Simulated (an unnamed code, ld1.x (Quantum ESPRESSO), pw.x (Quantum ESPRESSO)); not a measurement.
From atom to crystal: TM potential for Pt

ld1.x (Quantum ESPRESSO) 7.5 input, shortened:

```
&input
   title='Pt', zed=78., rel=1, dft='PBE', iswitch=3,
   config='[Xe] 4f14 5d10 6s0 6p0'
 /
 &inputp
   pseudotype=2, tm=.true., lloc=-1, rcloc=2.30,
   nlcc=.true., new_core_ps=.true.
 /
3
5S  1  0   2.00   0.00  1.45  1.45  0.0
5P  2  1   6.00   0.00  1.65  1.65  0.0
5D  3  2  10.00   0.00  2.45  2.45  0.0
 &test
   configts(1)='5s2 5p6 5d10 6s0 6p0'
 /
```

Atomic tests: cutoffs needed: 80 Ry and 100 Ry (the cutoffs (Ry, on a coarse ladder) from which the occupation-weighted sum of valence levels, in a spherical-Bessel basis at the reference potential, stays within 10 and 1 mRy of its value at 400 Ry); ghost test: no extra level below or beside the all-electron valence levels (s, p, d, f tested) (spherical-Bessel basis up to 400 Ry, 20 bohr box); largest excitation error: -590 meV (all-electron minus pseudo) for 5s2 5p6 5d8 6s1 6p1, out of 7 test configurations.

Crystal test: sc Pt in pw.x 7.5, no spin, 12³ k-points, Fermi–Dirac smearing 0.01 Ry, cutoffs 120/480 Ry. The reference is all-electron LAPW (unnamed code) with the same functional, mesh and smearing; V0 and B0 come from Birch–Murnaghan fits to the pressures at five volumes. Errors are pseudo minus all-electron; Δ is the rms difference of the E(V) curves that follow from these fits, minima aligned, over ±6 % about the mean V0. Mesh and smearing are coarse, so the numbers serve the comparison and aren't converged zero-temperature values; the lattice is a test structure that the element need not adopt.

| V (Å³/atom) | P all-electron (GPa) | P pseudo (GPa) |
| --- | --- | --- |
| 17.283 | 9.80 | 24.00 |
| 17.738 | 4.08 | 17.24 |
| 18.193 | -0.80 | 11.44 |
| 18.648 | -4.96 | 6.47 |
| 19.103 | -8.49 | 2.18 |

All-electron: a0 = 2.626 Å (V0 = 18.11 Å³/atom), B0 = 184.3 GPa.

Pseudopotential: mean pressure error (GPa): +12.34. The pressure does not cross zero within the volumes sampled, so no fit is given. This is a poor potential for the solid.

Question: At the middle volume, how do free energy and pressure move when the wave cutoff is lowered (ecutrho kept at four times it)?

Answer:

```json
{"cutoff (Ry)": "54", "shift of F (meV/atom)": "+160.8", "shift of P (GPa)": "+22.57"}
{"cutoff (Ry)": "72", "shift of F (meV/atom)": "+29.6", "shift of P (GPa)": "-5.39"}
{"cutoff (Ry)": "96", "shift of F (meV/atom)": "+14.8", "shift of P (GPa)": "-0.64"}
```

The run at the middle volume (84 k-points, 8 iterations) took about 31 s on one core of a shared host (Neoverse-V2, 96 threads, 742 GiB, load 42).
